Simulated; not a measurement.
An input:

```yaml
crystal:
  lattice:
    - [0.0, 1.8185951455, 1.8185951455]
    - [1.8185951455, 0.0, 1.8185951455]
    - [1.8185951455, 1.8185951455, 0.0]
  atoms:
    - { symbol: Mn, position: [0.0, 0.0, 0.0], spin: 3.0 }
hamiltonian:
  xc: pbe
  pseudopotentials:
    kind: paw
    paw:
      Mn: "pseudopotentials/Mn.paw"
basis:
  ecutwfc: 420
  fft_grid_basis: typed
kpoints:
  mp_grid: { grid: [17, 17, 17], shift: [0, 0, 0] }
magnetization:
  spin_polarized: true
scf:
  occupations: { method: fermi_dirac, width: 0.05 }
  lower_state_search: "off"
output:
  stress: true
  write_density: true
  write_potential: true
  elf: true
  volumetric_format: npy
```

Terminal output

```
Engine: dft, x86_64-unknown-linux-gnu
Pseudopotentials: kind: paw
Pseudopotential: Mn, paw, valence charge 15, recommended cutoff 420 eV (normal) 
Functional definition: PBE
  parameter kappa = 0.804
  parameter beta = 0.06672455060314922
  exchange = pbe_x(kappa = kappa, mu = beta*pi^2/3)
  correlation = pbe_c(beta = beta)
Crystal: 1 atoms, lattice volume = 12.029 Å³
Basis set: ecut = 420 eV, 259 PW (Γ)
Bands: 13, of which v1, the nominal top of the filled ones, is band 8 counted from 1 (7 counted from 0)
Symmetry: 48 space group operations
Space group: Fm-3m (ITA 225), of the structure as read, at distance tolerance 2.3e-5 Å
Magnetic group: BNS 225.116 (UNI 1618), of the structure as read, at distance tolerance 2.3e-5 Å
k-points: 165 of 4913
Non-local potential: Mn, projectors of the file, l = 0: 3, l = 1: 2, l = 2: 3, l = 3: 1
PAW form: soft (Blöchl's): semilocal exchange-correlation on the pseudo side does not see the compensation charge
PAW one-centre angular grid: Mn, 590 points (default); XC on 64 Gauss nodes
Initial density: superposition of atomic densities (chi_scale 0.1, normalization cell)
Starting moments: Σ|m| = 3 μB on 1 of 1 site
Initial wavefunctions: pseudopotential atomic-orbital guess
Functional: x = pbe(κ = 0.804, μ = 0.2195149727645171), c = pbe(β = 0.06672455060314922)
SCF iter   1: F=—  HF=-3898.435216 eV  |F-HF|=—  |Δ(HF+E_count)|=         —  Δρ=1.13e-1 (↑1.13e-1 ↓4.97e-2)  dr2=5.93e-1  dr2_m=6.64e-1  M=2.076 μB ∫|m|=2.087 μB  β_m=0.30  ethr=3.10e-3  ⟨swp⟩=4.1  Hψ=19483  notcnv=0
Mixer restart at iter 1: flushing history
spin-set hold released at iteration 1 (the charge has settled, or the pull on large starting moments outlasts its swing): the magnetisation degrees of freedom join the quasi-Newton model from the next iteration; the mixer history was flushed
SCF iter   2: F=—  HF=-3898.382686 eV  |F-HF|=—  |Δ(HF+E_count)|=   5.25e-2  Δρ=5.10e-2 (↑4.25e-2 ↓5.10e-2)  dr2=9.18e-3  dr2_m=2.36e-1  M=2.120 μB ∫|m|=2.132 μB  β_m=0.38  ethr=3.10e-3  ⟨swp⟩=2.1  Hψ=8488  notcnv=0  defer=208
SCF iter   3: F=—  HF=-3898.455264 eV  |F-HF|=—  |Δ(HF+E_count)|=   7.26e-2  Δρ=5.79e-2 (↑5.79e-2 ↓3.96e-2)  dr2=4.59e-2  dr2_m=2.58e-1  M=1.891 μB ∫|m|=1.911 μB  β_m=0.12  ethr=6.12e-5  ⟨swp⟩=2.7  Hψ=8521  notcnv=0  defer=208
SCF iter   4: F=—  HF=-3898.522402 eV  |F-HF|=—  |Δ(HF+E_count)|=   6.71e-2  Δρ=3.61e-2 (↑2.51e-2 ↓3.61e-2)  dr2=1.25e-2  dr2_m=1.02e-1  M=1.701 μB ∫|m|=1.728 μB  β_m=0.11  ethr=6.12e-5  ⟨swp⟩=2.6  Hψ=8725  notcnv=0  defer=208
SCF iter   5: F=—  HF=-3898.579200 eV  |F-HF|=—  |Δ(HF+E_count)|=   5.68e-2  Δρ=3.14e-2 (↑1.78e-2 ↓3.14e-2)  dr2=3.51e-2  dr2_m=6.21e-2  M=1.423 μB ∫|m|=1.466 μB  β_m=0.78  ethr=6.12e-5  ⟨swp⟩=2.7  Hψ=10179  notcnv=0  defer=183
SCF iter   6: F=—  HF=-3898.612388 eV  |F-HF|=—  |Δ(HF+E_count)|=   3.32e-2  Δρ=2.07e-2 (↑1.92e-2 ↓2.07e-2)  dr2=8.79e-3  dr2_m=3.51e-2  M=0.907 μB ∫|m|=0.951 μB  β_m=0.89  ethr=6.12e-5  ⟨swp⟩=2.4  Hψ=8742  notcnv=0  defer=177
SCF iter   7: F=—  HF=-3898.635601 eV  |F-HF|=—  |Δ(HF+E_count)|=   2.32e-2  Δρ=1.29e-2 (↑1.29e-2 ↓4.97e-3)  dr2=2.20e-3  dr2_m=7.02e-3  M=0.556 μB ∫|m|=0.586 μB  β_m=0.95  ethr=5.86e-5  ⟨swp⟩=2.1  Hψ=7479  notcnv=0  defer=168
SCF iter   8: F=—  HF=-3898.646255 eV  |F-HF|=—  |Δ(HF+E_count)|=   1.07e-2  Δρ=8.68e-3 (↑8.68e-3 ↓6.70e-3)  dr2=4.42e-4  dr2_m=6.45e-3  M=0.610 μB ∫|m|=0.619 μB  β_m=0.64  ethr=1.47e-5  ⟨swp⟩=2.1  Hψ=8890  notcnv=0  defer=151
SCF iter   9: F=—  HF=-3898.653626 eV  |F-HF|=—  |Δ(HF+E_count)|=   7.37e-3  Δρ=5.21e-3 (↑5.21e-3 ↓3.28e-3)  dr2=4.65e-3  dr2_m=4.85e-4  M=0.322 μB ∫|m|=0.330 μB  β_m=0.89  ethr=2.94e-6  ⟨swp⟩=2.3  Hψ=9064  notcnv=0  defer=141
SCF iter  10: F=—  HF=-3898.653642 eV  |F-HF|=—  |Δ(HF+E_count)|=   1.65e-5  Δρ=3.24e-3 (↑3.24e-3 ↓2.51e-3)  dr2=1.39e-4  dr2_m=8.74e-4  M=0.210 μB ∫|m|=0.216 μB  β_m=0.94  ethr=2.94e-6  ⟨swp⟩=2.1  Hψ=8576  notcnv=0  defer=121
SCF iter  11: F=—  HF=-3898.654545 eV  |F-HF|=—  |Δ(HF+E_count)|=   9.03e-4  Δρ=1.20e-3 (↑1.20e-3 ↓7.73e-4)  dr2=1.65e-4  dr2_m=5.12e-5  M=0.124 μB ∫|m|=0.126 μB  β_m=0.95  ethr=9.25e-7  ⟨swp⟩=2.0  Hψ=8678  notcnv=0  defer=127
SCF iter  12: F=—  HF=-3898.654657 eV  |F-HF|=—  |Δ(HF+E_count)|=   1.12e-4  Δρ=3.03e-4 (↑3.03e-4 ↓2.66e-4)  dr2=1.42e-5  dr2_m=3.76e-6  M=0.155 μB ∫|m|=0.158 μB  β_m=0.98  ethr=9.25e-7  ⟨swp⟩=2.2  Hψ=7361  notcnv=0  defer=107
SCF iter  13: F=—  HF=-3898.654667 eV  |F-HF|=—  |Δ(HF+E_count)|=   9.55e-6  Δρ=1.09e-4 (↑1.09e-4 ↓7.46e-5)  dr2=7.05e-7  dr2_m=6.50e-7  M=0.168 μB ∫|m|=0.171 μB  β_m=0.99  ethr=9.49e-8  ⟨swp⟩=2.0  Hψ=6666  notcnv=0  defer=107
iter 14 did not close the SCF: its close was put off for a magnetic moment that had not settled (scf_convergence_deferred on its scf_iter line)
SCF iter  14: F=-3898.654667 eV  HF=-3898.654667 eV  |F-HF|=8.71e-9  |Δ(HF+E_count)|=   3.40e-7  Δρ=2.69e-5 (↑9.44e-6 ↓2.69e-5)  dr2=3.01e-8  dr2_m=1.30e-8  M=0.170 μB ∫|m|=0.173 μB  β_m=0.89  ethr=6.67e-10  ⟨swp⟩=6.5  Hψ=24493  notcnv=0
iter 15 did not close the SCF: its close was put off for a magnetic moment that had not settled (scf_convergence_deferred on its scf_iter line)
SCF iter  15: F=-3898.654667 eV  HF=-3898.654667 eV  |F-HF|=1.64e-9  |Δ(HF+E_count)|=   1.08e-7  Δρ=8.26e-6 (↑3.44e-6 ↓8.26e-6)  dr2=2.20e-9  dr2_m=1.67e-9  M=0.169 μB ∫|m|=0.172 μB  β_m=0.94  ethr=2.01e-10  ⟨swp⟩=4.4  Hψ=20981  notcnv=0
SCF iter  16: F=-3898.654667 eV  HF=-3898.654667 eV  |F-HF|=1.96e-11  |Δ(HF+E_count)|=   9.18e-9  Δρ=8.89e-7 (↑3.79e-7 ↓8.89e-7)  dr2=2.97e-11  dr2_m=2.00e-11  M=0.168 μB ∫|m|=0.171 μB  ethr=1.47e-11  ⟨swp⟩=4.0  Hψ=19174  notcnv=0
SCF 1 converged in 16 iterations: F = -3898.654667 eV  dr2 = 2.97e-11
SCF converged after 16 iterations
Magnetization: 0.1684 μB (7.5842 up, 7.4158 down)
Absolute magnetization: 0.1714 μB (∫|ρ↑−ρ↓|, with the PAW one-centre terms)
Spin contamination: 0.0044 ħ² per cell (⟨S²⟩ above its minimum at these occupations)
Per-site moments (μB) at R_I (Å): [(0.16563642805003023, 1.0609012916831886)]
Free energy (F): -3898.654667 eV
Harris-Foulkes:  -3898.654667 eV  (|F-HF|=1.96e-11)
Internal energy: -3898.640935 eV  (E = F + TS)
E sigma→0 (E₀):  -3898.647801 eV
Entropy (-TS):   -0.013732 eV (-13.732 meV/atom)
Fermi energy:    17.751979 eV
--- Per-component energies (eV) ---
  E_band       = -193.845831
  E_kinetic    = 305.030015
  E_local      = -1679.215534  (includes V_loc(G=0)·N_el)
  E_nonlocal   = 236.881693
  E_hartree    = 691.608423
  E_xc         = -114.475220
  E_vxc        = -146.610098  (∫ρ·V_xc dr)
  E_paw        = -1296.428751  (= ΣΔE_a)
  E_vpaw       = -293.148563  (= ΣTr[D̂ρ^β])
  E_aug_tail   = -0.000010  (compensation charges beyond the density's cutoff)
  E_ewald      = -2042.041550
  E_smearing   = -0.013732  (= −TS)
  E_closure    = 0.000000  (closes the sum)
  Σ components = -3898.654667   (vs F -3898.654667, Δ=0.00e0)
--- Stress (GPa, compression-positive) ---
      -24.464971      -0.000000      -0.000000
       -0.000000     -24.464971      -0.000000
        0.000000      -0.000000     -24.464971
  P = ⅓ Tr σ = -24.4650 GPa (-244.650 kbar)
--- Band table (eV; the first three rows and the last of 330) ---
  k-point 0 ↑: bands = ["-61.5805", "-30.0044", "-30.0044", "-30.0044", "9.8918", "16.7378", "16.7378", "16.7378", "18.0833", "18.0833", "38.3374", "43.2562", "43.2562"]
  k-point 1 ↑: bands = ["-61.5772", "-30.0225", "-30.0068", "-30.0068", "10.0254", "16.6850", "16.7774", "16.7774", "18.0636", "18.0636", "38.2621", "41.8932", "43.1807"]
  k-point 2 ↑: bands = ["-61.5678", "-30.0742", "-30.0137", "-30.0137", "10.4171", "16.5436", "16.8768", "16.8768", "18.0251", "18.0251", "37.5937", "40.1270", "42.9987"]
  k-point 164 ↓: bands = ["-61.2631", "-30.1793", "-30.1465", "-30.0104", "14.8490", "15.7154", "16.0213", "18.2127", "19.5003", "25.8196", "27.1086", "29.0921", "30.3045"]
```

Command:

```sh
dft run input.yaml --threads 1 --pin off --max-ram 3584MiB --backend cpu --events-out ev --progress --plain --runs-dir out
```

On 1 thread of Intel(R) Xeon(R) Platinum 8259CL CPU @ 2.50GHz (Skylake/Cascade Lake) (shared host) this took about 12 s of wall time and 12 s of CPU time.
